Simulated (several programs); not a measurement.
**What each method gives for BP (wurtzite)**

Wurtzite BP, relaxed with r2SCAN in the unnamed code, was computed with several methods. It is hexagonal, P6_3mc (No. 186); a = 3.191 Å, c = 5.295 Å in the conventional setting, 11.67 Å³ an atom. B has 4 P at 1.96–1.98 Å; P has 4 B at 1.96–1.98 Å. No spin polarisation and no zero-point or thermal motion; the cell was built from a prototype and may be hypothetical.

```cif
data_structure
_symmetry_space_group_name_H-M 'P6_3mc'
_symmetry_Int_Tables_number 186
_cell_length_a 3.1908
_cell_length_b 3.1908
_cell_length_c 5.2954
_cell_angle_alpha 90.000
_cell_angle_beta 90.000
_cell_angle_gamma 120.000
_cell_volume 46.69
loop_
_atom_site_label
_atom_site_type_symbol
_atom_site_symmetry_multiplicity
_atom_site_Wyckoff_symbol
_atom_site_fract_x
_atom_site_fract_y
_atom_site_fract_z
_atom_site_occupancy
B1 B 2 b 0.33333 0.66667 0.00043 1
P1 P 2 b 0.33333 0.66667 0.37457 1
```

Gaps and times are for a single point on this cell; volume and bulk modulus come from each method's own relaxation or energy curve at fixed shape, which is too stiff where a cell has free coordinates or axes. Times are rough, from shared hosts (Arm Neoverse V1; Intel Xeon Platinum 8488C). A double dagger marks a value from a curve with shape and coordinates held. A star marks a curve whose lowest point is an end point. PM6 (MOPAC), PM7 (MOPAC), GFN1-xTB (tblite), GFN2-xTB (tblite) treat a cluster of cells at its zone centre, which samples few k points: where these miss a band edge, the gap comes out too large for that reason alone. Gaps from k meshes are read at a limited set of points (mesh, symmetry points, PBE's band edges), so each method's own least gap may be somewhat smaller. xTB and the PM methods were fitted mostly to molecules, and can miss a solid's gap by electronvolts. Minimal bases can be far off for gaps. Times of the plane-wave ladder aren't listed, since it ran on unlike processors and cards. GLLB-SC's gap includes the derivative discontinuity. G0W0 is at finite bands, cutoff and mesh. d marks a direct gap, i an indirect one (no mark: not told apart), a dash a value that wasn't computed or didn't pass its checks.

| method | kind | gap (eV) | own volume (Å³/atom) | bulk modulus (GPa) | atoms computed | processor time |
| --- | --- | --- | --- | --- | --- | --- |
| PBEsol | semilocal | – | 11.54 | – | 4 | – |
| light PBE (260 eV and a coarse mesh) | light plane-wave | 1.03 i | – | – | 4 | 1 s |
| GFN1-xTB (tblite) | tight binding | 2.65 | 12.07‡ | 163‡ | cluster | – |
| LDA | semilocal | 0.92 i | 11.32 | – | 4 | – |
| PBE | semilocal | 1.04 i | 11.76 | 163‡ | 4 | – |
| GFN2-xTB (tblite) | tight binding | 2.04 | 12.02‡ | 155‡ | cluster | – |
| PBE/single zeta (GPAW) | small basis | 3.40 i | – | – | 4 | – |
| PBE/SZV (CP2K) | small basis | 4.27 d | 12.73*‡ | 155*‡ | 4 | – |
| PM7 (MOPAC) | semi-empirical | 5.67 | – | – | cluster | – |
| r2SCAN | semilocal | 1.19 i | 11.67 | 170‡ | 4 | – |
| GLLB-SC (GPAW) | model potential | 1.62 | – | – | 4 | – |
| PM6 (MOPAC) | semi-empirical | 7.64 | – | – | cluster | – |
| PBE/DZVP (CP2K) | small basis | 1.10 i | 11.78‡ | 161‡ | 4 | – |
| LC-ωPBE | hybrid | 6.09 i | – | – | 4 | – |
| HSE06 | hybrid | 1.70 i | 11.58 | – | 4 | – |
| PBE0 | hybrid | 2.39 i | – | – | 4 | – |
| DDH-PBE0 | hybrid | 1.62 i | – | – | 4 | – |
| r2SCANh | hybrid | 1.69 i | – | – | 4 | – |
| G0W0@LDA (140 eV screening cutoff) | many-body | 1.58 | – | – | 4 | – |
| G0W0@r2SCAN (140 eV screening cutoff) | many-body | 1.73 | – | – | 4 | – |
| G0W0@HSE06 (140 eV screening cutoff) | many-body | 1.90 | – | – | 4 | – |
| G0W0@PBE (220 eV screening cutoff) | many-body | 1.70 | – | – | 4 | – |

Against HSE06 (1.70 eV) and with closed or daggered gaps left aside, the nearest gap at the points sampled is that of G0W0@PBE (220 eV screening cutoff) (0.00 eV) and the farthest that of PM6 (MOPAC) (+5.94 eV). HSE06 is only a yardstick of convenience, and nearness to it can be luck.

Volumes against r2SCAN's: PBEsol -1.1 %, LDA -3.0 %, PBE +0.8 %, HSE06 -0.8 %.
